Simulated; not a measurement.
Theory: DFT PBE, scalar-relativistic, plane waves, PAW. All cells share a 420 eV cutoff and Γ-centred k meshes spaced about 0.3 Å⁻¹ or finer (0.25 for metals, 2π included). No spin polarisation.

Relaxed structures of Mg₂BeS₃, with energies over the first row. Coordination counts S atoms around Be and Mg (those within 1.25 times the shortest such distance or 1.15 times the sum of covalent radii, 1.27 where that leaves under three; a plus sign parts nearer from farther groups).

```
#    form                           sites  V (Å³/atom)    coordination  ΔE (meV/atom)
1  Cmc2_1          Mg 8b; Be 4a; S 8b, 4a         19.8      Mg 4, Be 4              0
2      Cc  Mg 4a, 4a; Be 4a; S 4a, 4a, 4a         19.9      Mg 4, Be 4             19
3  P6_3mc  Mg 2b, 2a; Be 2b; S 2b, 2a, 2b         17.4  Mg 3+3, Be 1+3            100
```

A further structure, relaxed alike:

```
CELL_PARAMETERS angstrom
-1.89319 5.75025 2.74714
1.89319 -5.75025 2.74714
1.89319 5.75025 -2.74714
ATOMIC_POSITIONS crystal
Mg 0.33661 0.99832 0.33829
Mg 0.66004 0.99832 0.66171
Be 0.99394 0.99394 0.00000
S 0.92940 0.77727 0.15214
S 0.62513 0.77727 0.84786
S 0.20488 0.70488 0.50000
```

Problem. Place it among the others.

Solution. It falls between rows 2 and 3, 28 meV/atom above row 1, with space group Imm2 (No. 44) and 19.9 Å³/atom. Counting S atoms around Be and Mg, this cell and row 1 both have Mg 4, Be 4. Mg is surrounded by 4 S at 2.44–2.46 Å; Be is surrounded by 4 S at 2.12–2.22 Å; S on a site of symmetry m is surrounded by 1 Be at 2.12 Å and 3 Mg at 2.44–2.46 Å; S on a site of symmetry mm2 is surrounded by 2 Be at 2.22 Å and 2 Mg at 2.46 Å.

With atoms moved at random, row 1, row 2 and the further cell came back. Row 3 had no clear such test and can be a saddle point.

Wall times, where recorded: PBE cell relaxation (4 runs, 6 to 12 atoms), 91 s to 2.6 min each on one thread; PBE phonon run, 5.6 min on 3 threads. They ran on Intel Xeon Platinum 8259CL (Skylake/Cascade Lake). Launch command of the longest: `dft run input.yaml --threads 3 --pin off --max-ram 7680MiB --backend cpu --events-out ev --progress --plain --runs-dir out`. This isn't a like-for-like benchmark. The hosts were shared, and the program was a development build.
